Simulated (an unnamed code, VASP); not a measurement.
# One calculation of AlAs, two programs

POSCAR

```
AlAs
1.0
    3.7579709011      0.0000000000      0.0000000000
   -1.8789854506      3.2544982670      0.0000000000
    0.0000000000      0.0000000000      5.9068880473
Al As
2 2
Direct
    0.0000000000      0.0000000000      0.0000000000
    0.0000000000      0.0000000000      0.5000000000
    0.3333333333      0.6666666667      0.2500000000
    0.6666666667      0.3333333333      0.7500000000
```

Contents of INCAR.step1:

```
SYSTEM = AlAs
PREC     = Accurate       ! precision mode
ENCUT    = 520            ! plane-wave cutoff, eV
ISMEAR   = -1             ! smearing method
SIGMA    = 0.02           ! smearing width, eV
LREAL    = .False.        ! projectors in reciprocal space
LASPH    = .True.         ! aspherical terms in the spheres
NELM     = 100            ! most SCF steps
NBANDS   = 16             ! bands
GGA      = PE             ! functional
ALGO     = Normal         ! electronic algorithm
EDIFF    = 1E-4           ! SCF threshold, eV
LWAVE    = .True.         ! write WAVECAR
LCHARG   = .False.        ! write CHGCAR
```

INCAR.step2

```
SYSTEM = AlAs
PREC     = Accurate       ! precision mode
ENCUT    = 520            ! plane-wave cutoff, eV
EDIFF    = 1E-6           ! SCF threshold, eV
ISMEAR   = -1             ! smearing method
SIGMA    = 0.02           ! smearing width, eV
LREAL    = .False.        ! projectors in reciprocal space
LASPH    = .True.         ! aspherical terms in the spheres
NELM     = 100            ! most SCF steps
ALGO     = Normal         ! electronic algorithm
ISIF     = 2              ! what is computed and relaxed
LWAVE    = .False.        ! write WAVECAR
LCHARG   = .False.        ! write CHGCAR
METAGGA  = R2SCAN         ! meta-GGA
LMIXTAU  = .True.       
NBANDS   = 16             ! bands
ISTART   = 1
```

The input KPOINTS:

```
regular mesh
0
Gamma
  12 12 4
  0 0 0
```

Input for the unnamed code:

```yaml
crystal:
  lattice:
    - [3.7579709011, 0.0, 0.0]
    - [-1.8789854506, 3.254498267, 0.0]
    - [0.0, 0.0, 5.9068880473]
  atoms:
    - { symbol: Al, position: [0.0, 0.0, 0.0] }
    - { symbol: Al, position: [0.0, 0.0, 0.5] }
    - { symbol: As, position: [0.3333333333, 0.6666666667, 0.25] }
    - { symbol: As, position: [0.6666666667, 0.3333333333, 0.75] }
kpoints:
  mp_grid: { grid: [12, 12, 4] }
  band_path:
    path:
      - [0.0, 0.0, 0.0]
      - [0.5, 0.0, 0.0]
      - [0.3333333333, 0.3333333333, 0.0]
      - [0.0, 0.0, 0.5]
      - [0.5, 0.0, 0.5]
      - [0.3333333333, 0.3333333333, 0.5]
    npoints: 1
hamiltonian:
  xc: r2scan
scf:
  occupations: { method: fermi_dirac, width: 0.02 }
  n_extra_bands: 5
output:
  forces: true
  stress: true
  eigenvalues: true
```

Alike in both runs: task single point; functional r2SCAN; k mesh 12 × 12 × 4; occupations fermi-dirac, width 0.02 eV; no spin polarisation.

|  | VASP | unnamed code |
| --- | --- | --- |
| version | VASP 6.6.1 | unnamed code |
| potentials or method | VASP PAW PBE potentials, release 64 (Al, As) | plane waves, PAW |
| plane-wave cutoff (eV) | 520 | 500 |
| valence electrons in the cell | 16 | 36 |

|  | VASP | unnamed code | unnamed code less VASP |
| --- | --- | --- | --- |
| pressure (GPa) | 0.0 | 0.0 | +0.04 |

The two sets of potentials don't hold the same shells in valence.

Caveats: the PAW data sets were made with another functional, which shifts forces and pressure a little (VASP).

Run times:

- unnamed code: 6.1 s of wall time on 2 threads (processor not recorded), started by `dft run input.yaml --threads 2 --pin off --max-ram 2211MiB --backend cpu --events-out ev --progress --plain --runs-dir out`.

Each run was timed once on a shared host, so it is rough. A time includes anything else that the run computed. The unnamed code was a development build.
